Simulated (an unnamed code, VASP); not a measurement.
# KSrBr3: VASP beside the unnamed code, part 2 of 2

Aim: how closely do two programs agree when they are given the same cell, functional and k mesh? The cell is generated by rule, not measured, and may not be a known phase. The cell is taken from a series of runs on this material, whose earlier steps may have relaxed, scaled, displaced or heated it; both programs get it as it stands.

VASP 6.6.1 and the unnamed code.

So far. Step 5 (unnamed code: single point, PBEsol, pair 2): The run ends at a pressure of 0.02 GPa, with forces up to 0.088 eV/Å.

### Step 6. VASP: single point, PBEsol, pair 2

Level of this step: PBEsol; plane waves and PAW (K_sv, Sr_sv, Br); invented cell (VASP).

The same cell, functional, mesh and smearing now go to VASP, with its own data sets.

INCAR reads:

```
SYSTEM = KSrBr3
PREC = Accurate
ENCUT = 500
EDIFF = 1E-06
NELM = 120
ISMEAR = 0
SIGMA = 0.02
LREAL = .FALSE.
ALGO = Normal
GGA = PS
NBANDS = 50
LORBIT = 11
LWAVE = .FALSE.
LCHARG = .FALSE.
ISIF = 2
LASPH = .TRUE.
GGA_COMPAT = .FALSE.
EFERMI = MIDGAP
KPAR = 2
```

POSCAR reads:

```
KSrBr3
1.0
    5.8733190708      5.8733190708      0.0000000000
    5.8733190708      0.0000000000      5.8733190708
    5.8733190708      0.0000000000     -5.8733190708
K Sr Br
2 2 6
Direct
    0.0264864704      0.9735135296      0.0000000000
    0.9735135296      0.5264864704      0.5000000000
    0.5000000000      0.2500000000      0.7500000000
    0.5000000000      0.7500000000      0.2500000000
    0.5066269192      0.9933730808      0.5000000000
    0.4933730808      0.5066269192      0.0000000000
    0.0000000000      0.5033134596      0.0033134596
    0.0000000000      0.9966865404      0.4966865404
    0.5000000000      0.9966865404      0.9966865404
    0.5000000000      0.5033134596      0.5033134596
```

KPOINTS reads:

```
Automatic mesh
0
Gamma
4 4 4
0 0 0
```

PAW data sets: K_sv, Sr_sv and Br (PBE family, release 64).

Started as:

```
$ mpirun -np 2 vasp_std
```

Numbers of over 12 decimals in the logs are rounded to 6 here.

Output:

```text
[banner, memory and clock lines left out]
running    2 mpi-ranks, on    1 nodes
[...]
[... a notice as in an earlier step ...]

 LDA part: xc-table for (Slater+PW92), standard interpolation
 POSCAR, INCAR and KPOINTS ok, starting setup
[...]
entering main loop
       N       E                     dE             d eps       ncg     rms          rms(c)
DAV:   1     0.601575216853E+03    0.60158E+03   -0.33313E+04  1800   0.131E+03
DAV:   2     0.218101020678E+02   -0.57977E+03   -0.56447E+03  2404   0.309E+02
DAV:   3    -0.349170294128E+02   -0.56727E+02   -0.56536E+02  2448   0.856E+01
DAV:   4    -0.367833279265E+02   -0.18663E+01   -0.18621E+01  2648   0.166E+01
[...]
DAV:  13    -0.358069682342E+02   -0.36341E-05   -0.66278E-06  2280   0.925E-03    0.168E-02
DAV:  14    -0.358069715649E+02   -0.33307E-05   -0.52889E-06  2088   0.960E-03    0.387E-03
DAV:  15    -0.358069715346E+02    0.30320E-07   -0.14628E-07  1432   0.217E-03
   1 F= -.35806972E+02 E0= -.35806972E+02  d E =0.000000E+00
```

OUTCAR, selected parts (step 6):

```text
  Total        0.2880764      0.2987171      0.2987171      0.0000000     -0.0316292      0.0000000
  in kB        1.1390360      1.1811089      1.1811089      0.0000000     -0.1250601      0.0000000
  external PRESSURE =       1.1670846 kB  Pullay stress =       0.0000000 kB

 POSITION                                       TOTAL-FORCE (eV/Angst)
 -----------------------------------------------------------------------------------
      5.87332      0.15556      5.71776         0.000000      0.061138     -0.061138
     11.74664      5.71776      0.15556        -0.000000     -0.061138      0.061138
      8.80998      2.93666     -2.93666         0.000000      0.000000      0.000000
      8.80998      2.93666      2.93666         0.000000      0.000000      0.000000
     11.74664      2.97558      2.89774         0.000000      0.030897     -0.030897
      5.87332      2.89774      2.97558        -0.000000     -0.030897      0.030897
      2.97558      0.00000      2.93666         0.032456      0.000000      0.000000
      8.77106      0.00000      2.93666        -0.032456      0.000000      0.000000
     14.64438      2.93666      0.00000        -0.032456     -0.000000      0.000000
      8.84890      2.93666      0.00000         0.032456     -0.000000      0.000000
 -----------------------------------------------------------------------------------
    total drift:                                0.000000     -0.000000      0.000000

  FREE ENERGIE OF THE ION-ELECTRON SYSTEM (eV)
  ---------------------------------------------------
  free  energy   TOTEN  =       -35.8069715346 eV

  energy  without entropy=      -35.8069715346  energy(sigma->0) =      -35.80697153

[... 2 parts as in an earlier step ...]

[... 1 further part left out ...]
[key lines of the parts left out:]
E-fermi :   0.3810
```

The run ends at a pressure of 0.12 GPa, with forces up to 0.086 eV/Å.

### Step 7. Differences

Both answers:

```
              quantity  unnamed  VASP  difference
        pressure (GPa)    0.02   0.12       -0.09
gap on the k mesh (eV)   3.747  3.744      +0.003
```

Forces (eV/Å; atoms numbered as in POSCAR):

```
atom       unnamed x, y, z          VASP x, y, z
  K1  0.000, 0.062, -0.062  0.000, 0.061, -0.061
  K2  0.000, -0.062, 0.062  0.000, -0.061, 0.061
 Sr3   0.000, 0.000, 0.000   0.000, 0.000, 0.000
 Sr4   0.000, 0.000, 0.000   0.000, 0.000, 0.000
 Br5  0.000, 0.031, -0.031  0.000, 0.031, -0.031
 Br6  0.000, -0.031, 0.031  0.000, -0.031, 0.031
 Br7   0.033, 0.000, 0.000   0.032, 0.000, 0.000
 Br8  -0.033, 0.000, 0.000  -0.032, 0.000, 0.000
 Br9  -0.033, 0.000, 0.000  -0.032, 0.000, 0.000
Br10   0.033, 0.000, 0.000   0.032, 0.000, 0.000
```

The forces differ by 0.3 meV/Å r.m.s., which is 1.2 % of the r.m.s. force of 0.028 eV/Å (both taken over all components). A gap on the mesh is an upper bound, since the band edges may lie between its points.

### Step 8. The unnamed code: single point, PBEsol, pair 3

With cell and atoms fixed, the geometry can't cause a difference; cores, projectors, grids and the points listed under the comparison can.

The cell is taken from a series of runs on this material, whose earlier steps may have relaxed, scaled, displaced or heated it; both programs get it as it stands.

input.yaml reads:

```yaml
crystal:
  lattice:
    - [5.8733190708, 5.8733190708, 0.0]
    - [5.8733190708, 0.0, 5.8733190708]
    - [5.8733190708, 0.0, -5.8733190708]
  atoms:
    - { symbol: K, position: [0.0385257752, -0.0385257752, 0.0] }
    - { symbol: K, position: [-0.0385257752, 0.5385257752, 0.5] }
    - { symbol: Sr, position: [0.5, 0.25, 0.75] }
    - { symbol: Sr, position: [0.5, 0.75, 0.25] }
    - { symbol: Br, position: [0.5096391553, -0.0096391553, 0.5] }
    - { symbol: Br, position: [0.4903608447, 0.5096391553, 0.0] }
    - { symbol: Br, position: [0.0, 0.5048195776, 0.0048195776] }
    - { symbol: Br, position: [0.0, -0.0048195776, 0.4951804224] }
    - { symbol: Br, position: [0.5, -0.0048195776, -0.0048195776] }
    - { symbol: Br, position: [0.5, 0.5048195776, 0.5048195776] }
kpoints:
  mp_grid: { grid: [4, 4, 4] }
hamiltonian:
  xc: pbesol
  pseudopotentials: { kind: nc, accuracy: standard }
scf:
  occupations: { method: gaussian, width: 0.02 }
output:
  forces: true
  stress: true
  eigenvalues: true
```

Started as:

```
$ dft run input.yaml --threads 8 --pin off --max-ram 14336MiB --backend cpu --events-out ev --progress --plain --runs-dir out
```

Output:

```text
[...]
Crystal: 10 atoms, lattice volume = 405.211 Å³
Basis set: ecut = 1006.821291 eV, 29603 PW (Γ), exchange–correlation on 180×180×180 points (8 copies of the dense FFT grid, shifted against one another)
Bands: 50, of which v1, the nominal top of the filled ones, is band 40 counted from 1 (39 counted from 0)
Symmetry: 8 space group operations
[...]
k-points: 18 of 64
[...]
k-point 0: bands = [... 36 lower, 0.8627, 1.0868, 1.1069, 1.1072, 4.8777, 6.2392, 6.2544, 6.2582, ... 3 higher]
  k-point 1: bands = [... 36 lower, 0.7739, 0.9755, 0.9837, 1.0184, 5.3193, 6.4856, 6.5286, 6.5579, ... 3 higher]
  k-point 2: bands = [... 36 lower, 0.7787, 0.7787, 0.8474, 0.8474, 6.1815, 6.1815, 7.0570, 7.0570, ... 3 higher]
  k-point 17: bands = [... 36 lower, 0.5451, 0.7777, 0.7858, 1.1016, 6.4185, 6.5909, 6.6126, 7.1917, ... 3 higher]
[key lines of the parts left out:]
SCF converged after 9 iterations
Free energy (F): -6078.513788 eV
Fermi energy:    2.992446 eV
P = ⅓ Tr σ = 0.0513 GPa (0.513 kbar)
```

Wall time 27 s (8 threads of Arm Neoverse N1, shared host); peak memory 3.8 GiB.

The run ends at a pressure of 0.05 GPa, with forces up to 0.12 eV/Å.

### Step 9. VASP: single point, PBEsol, pair 3

The same cell, functional, mesh and smearing now go to VASP, with its own data sets.

INCAR is that of step 6.

POSCAR reads:

```
KSrBr3
1.0
    5.8733190708      5.8733190708      0.0000000000
    5.8733190708      0.0000000000      5.8733190708
    5.8733190708      0.0000000000     -5.8733190708
K Sr Br
2 2 6
Direct
    0.0385257752      0.9614742248      0.0000000000
    0.9614742248      0.5385257752      0.5000000000
    0.5000000000      0.2500000000      0.7500000000
    0.5000000000      0.7500000000      0.2500000000
    0.5096391553      0.9903608447      0.5000000000
    0.4903608447      0.5096391553      0.0000000000
    0.0000000000      0.5048195776      0.0048195776
    0.0000000000      0.9951804224      0.4951804224
    0.5000000000      0.9951804224      0.9951804224
    0.5000000000      0.5048195776      0.5048195776
```

KPOINTS is that of step 6.

Started as:

```
$ mpirun -np 2 vasp_std
```

Output:

```text
[... set-up lines as in an earlier step ...]
 entering main loop
       N       E                     dE             d eps       ncg     rms          rms(c)
DAV:   1     0.600830840031E+03    0.60083E+03   -0.33220E+04  1800   0.131E+03
DAV:   2     0.220505474541E+02   -0.57878E+03   -0.56388E+03  2404   0.309E+02
DAV:   3    -0.349100573315E+02   -0.56961E+02   -0.56768E+02  2448   0.856E+01
DAV:   4    -0.367985944456E+02   -0.18885E+01   -0.18842E+01  2680   0.167E+01
[...]
DAV:  13    -0.358326751156E+02   -0.47709E-05   -0.69960E-06  2256   0.876E-03    0.220E-02
DAV:  14    -0.358326836991E+02   -0.85836E-05   -0.12947E-05  2232   0.151E-02    0.663E-03
DAV:  15    -0.358326836747E+02    0.24465E-07   -0.23811E-07  1440   0.245E-03
   1 F= -.35832684E+02 E0= -.35832684E+02  d E =0.000000E+00
```

Parts of OUTCAR (step 9):

```text
  Total        0.3458192      0.3747946      0.3747946      0.0000000     -0.0742240      0.0000000
  in kB        1.3673475      1.4819144      1.4819144      0.0000000     -0.2934772      0.0000000
  external PRESSURE =       1.4437255 kB  Pullay stress =       0.0000000 kB

 POSITION                                       TOTAL-FORCE (eV/Angst)
 -----------------------------------------------------------------------------------
      5.87332      0.22627      5.64704        -0.000000      0.082135     -0.082135
     11.74664      5.64704      0.22627         0.000000     -0.082135      0.082135
      8.80998      2.93666     -2.93666        -0.000000      0.000000     -0.000000
      8.80998      2.93666      2.93666        -0.000000      0.000000     -0.000000
     11.74664      2.99327      2.88005        -0.000000      0.040760     -0.040760
      5.87332      2.88005      2.99327        -0.000000     -0.040760      0.040760
      2.99327      0.00000      2.93666         0.045676     -0.000000     -0.000000
      8.75336      0.00000      2.93666        -0.045676      0.000000     -0.000000
     14.62668      2.93666      0.00000        -0.045676     -0.000000     -0.000000
      8.86659      2.93666      0.00000         0.045676     -0.000000     -0.000000
 -----------------------------------------------------------------------------------
    total drift:                                0.000000     -0.000000     -0.000000

  FREE ENERGIE OF THE ION-ELECTRON SYSTEM (eV)
  ---------------------------------------------------
  free  energy   TOTEN  =       -35.8326836747 eV

  energy  without entropy=      -35.8326836747  energy(sigma->0) =      -35.83268367

[... 2 parts as in an earlier step ...]

[... 1 further part left out ...]
[key lines of the parts left out:]
E-fermi :   0.3855
```

The run ends at a pressure of 0.14 GPa, with forces up to 0.12 eV/Å.

### Step 10. Differences

Compared:

```
              quantity  unnamed  VASP  difference
        pressure (GPa)    0.05   0.14       -0.09
gap on the k mesh (eV)   3.771  3.768      +0.003
```

Forces (eV/Å; atoms numbered as in POSCAR):

```
atom       unnamed x, y, z          VASP x, y, z
  K1  0.000, 0.083, -0.083  0.000, 0.082, -0.082
  K2  0.000, -0.083, 0.083  0.000, -0.082, 0.082
 Sr3   0.000, 0.000, 0.000   0.000, 0.000, 0.000
 Sr4   0.000, 0.000, 0.000   0.000, 0.000, 0.000
 Br5  0.000, 0.041, -0.041  0.000, 0.041, -0.041
 Br6  0.000, -0.041, 0.041  0.000, -0.041, 0.041
 Br7   0.046, 0.000, 0.000   0.046, 0.000, 0.000
 Br8  -0.046, 0.000, 0.000  -0.046, 0.000, 0.000
 Br9  -0.046, 0.000, 0.000  -0.046, 0.000, 0.000
Br10   0.046, 0.000, 0.000   0.046, 0.000, 0.000
```

The forces differ by 0.5 meV/Å r.m.s., which is 1.3 % of the r.m.s. force of 0.037 eV/Å (both taken over all components). A gap on the mesh is an upper bound, since the band edges may lie between its points.

### Step 11. What came out

```json
{
 "difference in gap on the k mesh (single point, PBEsol, pair 1)": "0.0025 eV",
 "difference in gap on the k mesh (single point, PBEsol, pair 2)": "0.0025 eV",
 "r.m.s. force difference (single point, PBEsol, pair 3)": "0.5 meV/Å"
}
```

**Reading.** The r.m.s. force difference is 0.5 meV/Å (single point, PBEsol, pair 3), within the 12 meV/Å picked in this series as the mark of a large difference. 2 further pairs of this series are not shown here. Such differences can come from data sets, numerical settings and the points named under the comparisons, not from the functional's error against experiment.

[Lines on the potential files, build, host, timing and source positions are cut from VASP's logs without a mark.]

[Logs are printed without paths, hosts, clocks, repeated set-up lines and the standing remarks that a program may print on its own settings, such as how far it seeks lower states.]

[Hosts, paths, dates, database ids (printed as entryN), source tags and the programs' standing remarks are cut or masked in the printed files.]

[VASP runs that did not converge can be left out without a line of their own.]
